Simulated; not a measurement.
Working through a ranking of structure types by relaxed energy of LaAg3 on several prototypes

Program: the program's Python interface.

Notebook, run cell by cell (the value of a cell's last expression is shown):

**Cell 1**
```python
import warnings

import dft
import numpy as np
import spglib
```

**Cell 2**
```python
def fe3al(A, B, a):
    return (
        dft.Lattice.fcc(a)
        .space_group(225)
        .atom(A, (0, 0, 0))
        .atom(B, (0.5, 0.5, 0.5))
        .atom(B, (0.25, 0.25, 0.25))
        .primitive()
    )
```

**Cell 3**
```python
def cu3au(first, second, a):
    return (
        dft.Lattice.cubic(a)
        .space_group(221)
        .atom(first, (0, 0, 0))
        .atom(second, (0, 0.5, 0.5))
    )


def reo3(first, second, a):
    return (
        dft.Lattice.cubic(a)
        .space_group(221)
        .atom(first, (0, 0, 0))
        .atom(second, (0.5, 0, 0))
    )
```

**Cell 4**
```python
def solve(name, crystal):
    calc = (
        crystal.calculation()
        .functional("r2scan")
        .basis(20 * dft.Ha)
        .kpoints(spacing=0.33)  # the mesh must be finer for metals
        .occupations("fermi_dirac", width=0.05)
        .stress()  # positive in compression
        .band_table()
    )
    calc = calc.relax(force_tolerance=0.01, max_steps=60, cell=True)
    return calc.run()


def volume_per_atom(outcome):
    return abs(np.linalg.det(outcome.lattice.cell_ang)) / len(outcome.lattice.sites)
```

**Cell 5**
```python
def pressure_gpa(outcome):
    return float(np.trace(outcome.report["stress_gpa"]) / 3)
```

**Cell 6**
```python
def space_group(outcome):
    sites = outcome.report["lattice"]["sites"]
    kinds = sorted({site["symbol"] for site in sites})
    cell = (outcome.lattice.cell_ang, [site["position_frac"] for site in sites], [kinds.index(site["symbol"]) for site in sites])
    return spglib.get_spacegroup(cell, symprec=0.01)
```

**Cell 7**
```python
# a is a first guess in angstrom
warnings.simplefilter("ignore", dft.DeckWarning)
```

**Cell 8**
```python
phases = {}
phases["Fe3Al"] = fe3al("La", "Ag", 7.14)
phases["Cu3Au"] = cu3au("La", "Ag", 4.5)
phases["ReO3"] = reo3("La", "Ag", 4.91)
```

**Cell 9**
```python
done = {}
for name, crystal in phases.items():
    try:
        done[name] = solve(name, crystal)
    except dft.NonConvergedError as error:
        print(name, "did not converge:", str(error)[:120])

energy = {name: o.report["energy_sigma0_ev"] / len(o.lattice.sites) for name, o in done.items()}
lowest = min(energy.values())
rows = [(name, len(o.lattice.sites), 1000 * (energy[name] - lowest), volume_per_atom(o), pressure_gpa(o), space_group(o)) for name, o in done.items()]
rows.sort(key=lambda row: row[2])
print("     phase       atoms  dE (meV/atom)  V (A^3/atom)     P (GPa)  space group")
for row in rows:
    print(f"{str(row[0]):>10}  {row[1]:10d}  {row[2]:13.1f}  {row[3]:12.3f}  {row[4]:10.2f}  {str(row[5]):>11}")
```
Output:
```text
     phase       atoms  dE (meV/atom)  V (A^3/atom)     P (GPa)  space group
     Fe3Al           4            0.0        22.855       -0.00  Fm-3m (225)
     Cu3Au           4          203.3        23.433       -0.04  Pm-3m (221)
      ReO3           4         1358.3        53.901        0.02  Pm-3m (221)
```

Caveats:
- For the metals among these phases the mesh is modest: differences between phases can be off by up to 40 meV an atom.
- Pressure is positive in compression.
- The cells are built on prototypes, so most aren't the phase found in nature. Rows bear the name of their start, and a relaxation keeps or raises the symmetry. Differences under about 40 meV an atom lie within the error of mesh and functional.
- Run time: 2.4 min on 1 thread of Arm Neoverse V1, on a shared host, peak memory 1.1 GiB.

(Lines on the test bed's own set-up are left out of the output.)
